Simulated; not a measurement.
An input:

```yaml
crystal:
  lattice:
    - [-1.374598421, 1.374598421, 1.374598421]
    - [1.374598421, -1.374598421, 1.374598421]
    - [1.374598421, 1.374598421, -1.374598421]
  atoms:
    - { symbol: Fe, position: [0.0, 0.0, 0.0], spin: 1.988 }
hamiltonian:
  xc: lda
  pseudopotentials:
    kind: paw
    paw:
      Fe: "pseudopotentials/Fe.paw"
basis:
  ecutwfc: 420
  fft_grid_basis: typed
kpoints:
  mp_grid: { grid: [16, 16, 16], shift: [0, 0, 0] }
magnetization:
  spin_polarized: true
scf:
  occupations: { method: methfessel_paxton, width: 0.03 }
  lower_state_search: "off"
output:
  stress: true
```

Output

```
Warning: the record states the generating functional pbe (its physics header spells it `PBE`), which answers neither for hamiltonian.xc's functional nor for the lda family's — results may be inconsistent (PPs are generated against a specific XC)
Engine: dft, aarch64-unknown-linux-gnu
Pseudopotentials: kind: paw
Pseudopotential: Fe, paw, valence charge 16, recommended cutoff 420 eV (normal) 
Functional definition: SPW92
  exchange = slater_x
  correlation = pw_c
Crystal: 1 atoms, lattice volume = 10.389 Å³
Basis set: ecut = 420 eV, 201 PW (Γ)
Bands: 13, of which v1, the nominal top of the filled ones, is band 8 counted from 1 (7 counted from 0)
Symmetry: 48 space group operations
Space group: Im-3m (ITA 229), of the structure as read, at distance tolerance 2.2e-5 Å
Magnetic group: BNS 229.140 (UNI 1642), of the structure as read, at distance tolerance 2.2e-5 Å
k-points: 145 of 4096
Non-local potential: Fe, projectors of the file, l = 0: 3, l = 1: 2, l = 2: 3, l = 3: 1
PAW form: soft (Blöchl's): semilocal exchange-correlation on the pseudo side does not see the compensation charge
PAW frozen core: Fe, regenerated for the run's functional, and the local potential with it (the file was generated under x = pbe(κ = 0.804, μ = 0.2195149727645171), c = pbe(β = 0.06672455060314922))
PAW one-centre angular grid: Fe, 590 points (default); XC on 64 Gauss nodes
Initial density: superposition of atomic densities (chi_scale 0.1, normalization cell)
Starting moments: Σ|m| = 1.988 μB on 1 of 1 site
Initial wavefunctions: pseudopotential atomic-orbital guess
Functional: x = slater, c = lda
SCF iter   1: F=—  HF=-4420.045610 eV  |F-HF|=—  |Δ(HF+E_count)|=         —  Δρ=7.00e-2 (↑4.90e-2 ↓7.00e-2)  dr2=7.35e-1  dr2_m=6.07e-2  M=1.856 μB ∫|m|=1.863 μB  β_m=1.00  ethr=3.10e-3  ⟨swp⟩=5.4  Hψ=18743  notcnv=0
SCF iter   2: F=—  HF=-4419.921447 eV  |F-HF|=—  |Δ(HF+E_count)|=   1.24e-1  S|Δr|=    0.00e0  Δρ=1.61e-2 (↑1.61e-2 ↓1.42e-2)  dr2=3.27e-3  dr2_m=1.91e-2  M=1.900 μB ∫|m|=1.928 μB  β_m=1.00  ethr=3.10e-3  ⟨swp⟩=2.6  Hψ=7794  notcnv=0  defer=212
SCF iter   3: F=—  HF=-4419.906491 eV  |F-HF|=—  |Δ(HF+E_count)|=   1.50e-2  S|Δr|=    0.00e0  Δρ=7.24e-3 (↑4.92e-3 ↓7.24e-3)  dr2=6.49e-3  dr2_m=1.80e-4  M=1.900 μB ∫|m|=1.936 μB  β_m=1.00  ethr=2.05e-5  ⟨swp⟩=2.8  Hψ=7829  notcnv=0  defer=214
SCF iter   4: F=—  HF=-4419.912651 eV  |F-HF|=—  |Δ(HF+E_count)|=   6.16e-3  S|Δr|=    0.00e0  Δρ=4.42e-3 (↑4.42e-3 ↓1.57e-3)  dr2=7.78e-4  dr2_m=7.90e-4  M=1.922 μB ∫|m|=1.957 μB  β_m=1.00  ethr=2.05e-5  ⟨swp⟩=2.8  Hψ=7177  notcnv=0  defer=214
SCF iter   5: F=—  HF=-4419.923241 eV  |F-HF|=—  |Δ(HF+E_count)|=   1.06e-2  S|Δr|=    0.00e0  Δρ=2.87e-3 (↑2.87e-3 ↓1.23e-3)  dr2=2.40e-4  dr2_m=3.83e-4  M=1.935 μB ∫|m|=1.970 μB  β_m=1.00  ethr=4.87e-6  ⟨swp⟩=1.6  Hψ=4356  notcnv=0  defer=214
SCF iter   6: F=—  HF=-4419.929834 eV  |F-HF|=—  |Δ(HF+E_count)|=   6.59e-3  S|Δr|=    0.00e0  Δρ=1.71e-3 (↑1.71e-3 ↓9.61e-4)  dr2=4.11e-5  dr2_m=1.65e-4  M=1.943 μB ∫|m|=1.979 μB  β_m=0.30  ethr=1.50e-6  ⟨swp⟩=2.1  Hψ=5296  notcnv=0  defer=214
Mixer restart at iter 6: flushing history
spin-set hold released at iteration 6 (site moments contracting): the magnetisation degrees of freedom join the quasi-Newton model from the next iteration; the mixer history was flushed
SCF iter   7: F=—  HF=-4419.934459 eV  |F-HF|=—  |Δ(HF+E_count)|=   4.62e-3  S|Δr|=    0.00e0  Δρ=1.63e-3 (↑1.63e-3 ↓1.18e-3)  dr2=1.69e-5  dr2_m=1.84e-4  M=1.945 μB ∫|m|=1.982 μB  β_m=0.65  ethr=2.57e-7  ⟨swp⟩=2.1  Hψ=5806  notcnv=0  defer=214
SCF iter   8: F=—  HF=-4419.939199 eV  |F-HF|=—  |Δ(HF+E_count)|=   4.74e-3  S|Δr|=    0.00e0  Δρ=8.63e-4 (↑8.63e-4 ↓7.72e-4)  dr2=4.96e-7  dr2_m=6.36e-5  M=1.951 μB ∫|m|=1.991 μB  β_m=0.82  ethr=1.06e-7  ⟨swp⟩=2.5  Hψ=7391  notcnv=0  defer=214
SCF iter   9: F=—  HF=-4419.939227 eV  |F-HF|=—  |Δ(HF+E_count)|=   2.83e-5  S|Δr|=    0.00e0  Δρ=5.05e-4 (↑1.21e-4 ↓5.05e-4)  dr2=2.10e-5  dr2_m=4.65e-6  M=1.953 μB ∫|m|=1.994 μB  β_m=0.78  ethr=6.25e-10  ⟨swp⟩=5.2  Hψ=13728  notcnv=0
SCF iter  10: F=—  HF=-4419.939233 eV  |F-HF|=—  |Δ(HF+E_count)|=   6.51e-6  S|Δr|=    0.00e0  Δρ=7.15e-4 (↑7.15e-4 ↓1.42e-4)  dr2=4.09e-5  dr2_m=9.60e-6  M=1.954 μB ∫|m|=1.996 μB  β_m=0.58  ethr=3.10e-9  ⟨swp⟩=3.0  Hψ=7120  notcnv=0  defer=214
SCF iter  11: F=—  HF=-4419.939225 eV  |F-HF|=—  |Δ(HF+E_count)|=   8.34e-6  S|Δr|=    0.00e0  Δρ=3.09e-4 (↑3.09e-4 ↓6.01e-5)  dr2=6.27e-6  dr2_m=2.30e-6  M=1.955 μB ∫|m|=1.996 μB  β_m=0.79  ethr=3.10e-9  ⟨swp⟩=2.3  Hψ=6094  notcnv=0  defer=214
SCF iter  12: F=—  HF=-4419.939224 eV  |F-HF|=—  |Δ(HF+E_count)|=   1.16e-6  S|Δr|=    0.00e0  Δρ=5.79e-5 (↑5.79e-5 ↓1.49e-5)  dr2=1.81e-7  dr2_m=1.01e-7  M=1.956 μB ∫|m|=1.997 μB  β_m=0.89  ethr=3.10e-9  ⟨swp⟩=2.0  Hψ=5888  notcnv=0  defer=214
SCF iter  13: F=-4419.939224 eV  HF=-4419.939224 eV  |F-HF|=2.14e-9  |Δ(HF+E_count)|=   1.41e-8  S|Δr|=    0.00e0  Δρ=6.85e-6 (↑6.85e-6 ↓1.89e-6)  dr2=2.48e-9  dr2_m=1.45e-9  M=1.956 μB ∫|m|=1.998 μB  ethr=6.25e-10  ⟨swp⟩=4.0  Hψ=11094  notcnv=0
SCF 1 converged in 13 iterations: F = -4419.939224 eV  dr2 = 2.48e-9
this state was not tested for a lower state beside it, because cold or Methfessel-Paxton smearing, or corrected tetrahedra, fill the levels in a way that the test cannot read (fill_not_monotonic; see scf.lower_state_search)
SCF converged after 13 iterations
Magnetization: 1.9559 μB (8.9780 up, 7.0220 down)
Absolute magnetization: 1.9976 μB (∫|ρ↑−ρ↓|, with the PAW one-centre terms)
Spin contamination: 0.0168 ħ² per cell (⟨S²⟩ above its minimum at these occupations)
Per-site moments (μB) at R_I (Å): [(1.9531810094174806, 0.9821106508850808)]
Free energy (F): -4419.939224 eV
Harris-Foulkes:  -4419.939224 eV  (|F-HF|=2.14e-9)
Internal energy: -4419.939159 eV  (E = F + TS)
E sigma→0 (E₀):  -4419.939208 eV
Entropy (-TS):   -0.000065 eV (-0.065 meV/atom)
Fermi energy:    20.383635 eV
--- Per-component energies (eV) ---
  E_band       = -183.276734
  E_kinetic    = 354.093260
  E_local      = -1957.109864  (includes V_loc(G=0)·N_el)
  E_nonlocal   = 221.225218
  E_hartree    = 824.681281
  E_xc         = -118.299837
  E_vxc        = -153.125775  (∫ρ·V_xc dr)
  E_paw        = -1305.066401  (= ΣΔE_a)
  E_vpaw       = -297.720162  (= ΣTr[D̂ρ^β])
  E_aug_tail   = 0.000937  (compensation charges beyond the density's cutoff)
  E_ewald      = -2439.865290
  E_core_change = 0.401536  (= ΣΔE_core)
  E_smearing   = -0.000065  (= −TS)
  E_closure    = 0.000000  (closes the sum)
  Σ components = -4419.939224   (vs F -4419.939224, Δ=0.00e0)
--- Stress (GPa, compression-positive) ---
       -0.372523      -0.000000      -0.000000
       -0.000000      -0.372523       0.000000
       -0.000000      -0.000000      -0.372523
  P = ⅓ Tr σ = -0.3725 GPa (-3.725 kbar)
```

Command:

```sh
dft run input.yaml --threads 2 --pin off --max-ram 5120MiB --backend cpu --events-out ev --progress --plain --runs-dir out
```

On 2 threads of Arm Neoverse V1 (shared host) this took about 2.4 s of wall time and 4.4 s of CPU time, with 0.26 GiB at the peak.
